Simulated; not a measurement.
MoS₂ (2H monolayer): a relaxation of cell and atoms (PBEsol). The starting cell comes from a relaxation with PBE.

```yaml
crystal:
  lattice:
    - [3.1851968054, 0.0, 0.0]
    - [-1.5925984027, 2.7584613495, 0.0]
    - [0.0, 0.0, 30.5725179208]
  atoms:
    - { symbol: Mo, position: [0.3333333333, 0.6666666667, 0.2943820337] }
    - { symbol: S, position: [0.6666666667, 0.3333333333, 0.3454923977] }
    - { symbol: S, position: [0.6666666667, 0.3333333333, 0.2432716697] }
  periodic: [true, true, false]
kpoints:
  mp_grid: { grid: [12, 12, 1] }
hamiltonian:
  xc: pbesol
scf:
  occupations: { method: fermi_dirac, width: 0.02 }
relax:
  f_tol: 0.005
  cell: {}
output:
  write_density: true
  write_potential: true
  elf: true
  volumetric_format: npy
```

The trajectory has 5 recorded frames, each with fractional positions and then forces in eV/Å along x, y and z. The last, and any step after a large change of cell, is solved on a basis re-selected at its cell; pressure is positive in compression.

Step 1: energy 0.0 meV/atom from step 1, largest force component 0.364 eV/Å; a = 3.185 Å, b = 3.185 Å, c = 30.573 Å, α = 90.00°, β = 90.00°, γ = 120.00°
```
Mo 0.3333 0.6667 0.2944     0.000   0.000   0.000
S  0.6667 0.3333 0.3455     0.000   0.000  -0.364
S  0.6667 0.3333 0.2433     0.000   0.000   0.364
```

**Question.** Estimate where the relaxation ends.

**Answer.**
Step 2: energy -8.4 meV/atom from step 1, largest force component 0.004 eV/Å; a = 3.133 Å, b = 3.133 Å, c = 30.573 Å, α = 90.00°, β = 90.00°, γ = 120.00°
```
Mo 0.3333 0.6667 0.2944     0.000   0.000   0.000
S  0.6667 0.3333 0.3454     0.000   0.000  -0.004
S  0.6667 0.3333 0.2433     0.000   0.000   0.004
```

Step 3: energy -8.5 meV/atom from step 1, largest force component 0.022 eV/Å; a = 3.142 Å, b = 3.142 Å, c = 30.573 Å, α = 90.00°, β = 90.00°, γ = 120.00°
```
Mo 0.3333 0.6667 0.2944     0.000   0.000   0.000
S  0.6667 0.3333 0.3453     0.000   0.000   0.022
S  0.6667 0.3333 0.2435     0.000   0.000  -0.022
```

Step 4: energy -8.5 meV/atom from step 1, largest force component 0.002 eV/Å; a = 3.141 Å, b = 3.141 Å, c = 30.573 Å, α = 90.00°, β = 90.00°, γ = 120.00°
```
Mo 0.3333 0.6667 0.2944     0.000   0.000   0.000
S  0.6667 0.3333 0.3454     0.000   0.000  -0.002
S  0.6667 0.3333 0.2434     0.000   0.000   0.002
```

Step 5: energy -8.5 meV/atom from step 1, largest force component 0.002 eV/Å; a = 3.141 Å, b = 3.141 Å, c = 30.573 Å, α = 90.00°, β = 90.00°, γ = 120.00°
```
Mo 0.3333 0.6667 0.2944     0.000   0.000   0.000
S  0.6667 0.3333 0.3454     0.000   0.000  -0.002
S  0.6667 0.3333 0.2434     0.000   0.000   0.002
```

The walk took 4 steps and changed the area by -2.8 %. The last SCF, on a fresh basis, lies 8.5 meV an atom below the first. Final cell: the sheet's in-plane cell has a = 3.141 Å, b = 3.141 Å (γ = 120.0°), and its outermost atoms lie 3.12 Å apart along the normal. Mo has 6 S at 2.39 Å; S has 3 Mo at 2.39 Å.

Command: `dft run input.yaml --threads 4 --pin off --max-ram 7372MiB --backend cpu --events-out ev --progress --plain --runs-dir out`. Wall time 12 s on 4 threads of Arm Neoverse V2, on a shared host; peak host memory 0.54 GiB.

Spin-unpolarised throughout; all numbers are computed.
